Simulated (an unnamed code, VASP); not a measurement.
This is a calculation of InPd for VASP 6.6.1.

Contents of INCAR:

```
SYSTEM = InPd
ALGO     = Normal         ! electronic algorithm
BPARAM   = 11.95        
CPARAM   = 0.0093       
EDIFF    = 1E-7           ! SCF threshold, eV
EDIFFG   = -0.01          ! ionic threshold
ENCUT    = 600            ! plane-wave cutoff, eV
IBRION   = 2              ! ionic algorithm
ISIF     = 3              ! what is computed and relaxed
ISMEAR   = -1             ! smearing method
IVDW_NL  = 2            
LASPH    = .TRUE.         ! aspherical terms in the spheres
LCHARG   = .FALSE.        ! write CHGCAR
LMIXTAU  = .TRUE.       
LREAL    = .FALSE.        ! projectors in reciprocal space
LUSE_VDW = .TRUE.       
LWAVE    = .FALSE.        ! write WAVECAR
METAGGA  = R2SCAN         ! meta-GGA
NELM     = 80             ! most SCF steps
NSW      = 40             ! ionic steps
PREC     = Accurate       ! precision mode
SIGMA    = 0.05           ! smearing width, eV
```

The input KPOINTS:

```
k-points
0
G
  8 8 8
  0 0 0
```

File POSCAR:

```
InPd
1.0
    0.0000000000      2.7460700000      2.7460700000
    2.7460700000      0.0000000000      2.7460700000
    2.7460700000      2.7460700000      0.0000000000
In Pd
1 1
Direct
    0.0000000000      0.0000000000      0.0000000000
    0.5000000000      0.5000000000      0.5000000000
```

Potentials or basis: VASP PAW PBE potentials, release 64 (In_d, Pd).

Launch:

```sh
$ cat potpaw_PBE.64/In_d/POTCAR potpaw_PBE.64/Pd/POTCAR > POTCAR
$ mpirun -np 1 vasp_std > vasp.out
```

**Question.** Translate it to the unnamed code. Potentials there: unnamed-code PAW.

**Answer.** As run (the cutoff follows the program's own potentials):

The input input.yaml:

```yaml
crystal:
  lattice:
    - [0.0, 2.74607, 2.74607]
    - [2.74607, 0.0, 2.74607]
    - [2.74607, 2.74607, 0.0]
  atoms:
    - { symbol: In, position: [0.0, 0.0, 0.0] }
    - { symbol: Pd, position: [0.5, 0.5, 0.5] }
hamiltonian:
  xc: r2scan
  pseudopotentials: { kind: paw }
  dispersion: rvv10
kpoints:
  mp_grid: { grid: [8, 8, 8] }
scf:
  occupations: { method: fermi_dirac, width: 0.05 }
output:
  forces: true
  stress: true
  eigenvalues: true
relax:
  f_tol: 0.01
  max_steps: 40
  cell: { stress_tol: 0.05 }
```

Potentials or basis: unnamed-code PAW.

The run is started by

```console
$ dft run input.yaml --threads 2 --pin off --max-ram 5632MiB --backend cpu --events-out ev --progress --plain --runs-dir out
```

Both were run:

|  | VASP | unnamed code | unnamed code less VASP |
| --- | --- | --- | --- |
| gap on the k mesh at the Fermi level, each at its own relaxed structure (eV) | none | none | - |
| relaxed volume (Å³/atom) | 19.88 | 19.73 | -0.153 |
| relaxed cell length with the largest relative difference (Å) | 3.831 | 3.821 | -0.0098 |
| energy change over the relaxation (meV/atom) | -10 | -15 | -4.2 |

A gap of «none» marks a metal or a gap that the smearing closes. The two sets of potentials don't hold the same shells in valence.

Caveats: pairwise dispersion overbinds metals, which lowers pressure and volume; the PAW data sets were made with another functional, which shifts forces and pressure a little (VASP); the plane-wave basis is chosen anew once the cell has moved, so the energies of steps on either side of that aren't comparable (unnamed code); the PAW data sets come from PBE, with cores solved anew for the run's functional, which leaves a small shift of forces and pressure (unnamed code).

How long it took:

- unnamed code: 12 s of wall time on 2 threads of an Arm Neoverse V2, started by `dft run input.yaml --threads 2 --pin off --max-ram 5632MiB --backend cpu --events-out ev --progress --plain --runs-dir out`.

Each time is that of a single run on a host shared with other jobs, which can slow it. The unnamed code's time covers its whole relaxation, of 5 steps. The unnamed code was a development build.
